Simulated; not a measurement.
Computed with an electronic-structure code, DFT PBE, scalar-relativistic, plane waves, PAW. All cells share a 420 eV cutoff and Γ-centred k meshes spaced at most about 0.3 Å⁻¹ (about 0.25 or finer for metals, 2π included). No spin polarisation.

Each guess is relaxed in cell and atoms at zero pressure, on a coarse mesh first where it starts far from rest and then on a converged one. The steps can't lower the symmetry of the start, but it can rise. Energies are static (0 K, no zero-point motion).

Two unrelaxed guesses for Zn2SiN2:

A.

Space group P6/mmm (No. 191). a = 4.850 Å, b = 4.850 Å, c = 6.542 Å, α = 90.00°, β = 90.00°, γ = 120.00°
| atom | site | symmetry | x | y | z |
| --- | --- | --- | --- | --- | --- |
| Zn | 2d | -6m2 | 0.3333 | 0.6667 | 0.5000 |
| Si | 1b | 6/mmm | 0.0000 | 0.0000 | 0.5000 |
| N | 2e | 6mm | 0.0000 | 0.0000 | 0.1414 |

B.

Space group R-3m:H (No. 166). a = 4.979 Å, b = 4.979 Å, c = 10.348 Å, α = 90.00°, β = 90.00°, γ = 120.00°
| atom | site | symmetry | x | y | z |
| --- | --- | --- | --- | --- | --- |
| Zn | 6c | 3m | 0.3333 | 0.6667 | 0.9096 |
| Si | 3a | -3m | 0.0000 | 0.0000 | 0.0000 |
| N | 6c | 3m | 0.3333 | 0.6667 | 0.2288 |

Task: Do they relax into the same structure? If not, which is lower?

Result: No. A ends lower, by 0.35 eV/atom. A: P6/mmm at 26.7 Å³/atom → P6/mmm at 34.2 Å³/atom; B: R-3m at 14.8 Å³/atom → R-3m at 14.7 Å³/atom. The shortest distance is 1.10 Å (N–N) in the end of A and 1.15 Å (N–N) in the end of B. The end of A holds N–N pairs as short as in free N₂ molecules (shortest 1.10 Å); the end of B holds N–N pairs (shortest 1.15 Å). End of A. Conventional cell: a = 4.317 Å, c = 10.582 Å. Around Zn lie 3 Zn at 2.49 Å and 3 Si at 2.49 Å; around Si lie 6 Zn at 2.49 Å; N is surrounded by 1 N at 1.10 Å. End of B. Conventional cell: a = 4.966 Å, c = 10.356 Å. Zn is surrounded by 1 N at 2.07 Å and 1 Si at 2.53 Å; around Si lie 2 Zn at 2.53 Å; around N lie 1 N at 1.15 Å and 1 Zn at 2.07 Å.

Ends held by symmetry can be saddle points. Neither end is the lowest form computed: that has space group R-3m (No. 166) and lies 0.56 eV/atom below the better end. Even the lowest of the cells shown lies +0.34 eV/atom against the elements. Weakly bound directions are ill-defined at this level, which has no dispersion term (P6/mmm, R-3m), and this can change margins and order among such cells. Some types were kept out of the candidates beforehand, so the set may lack a known form.
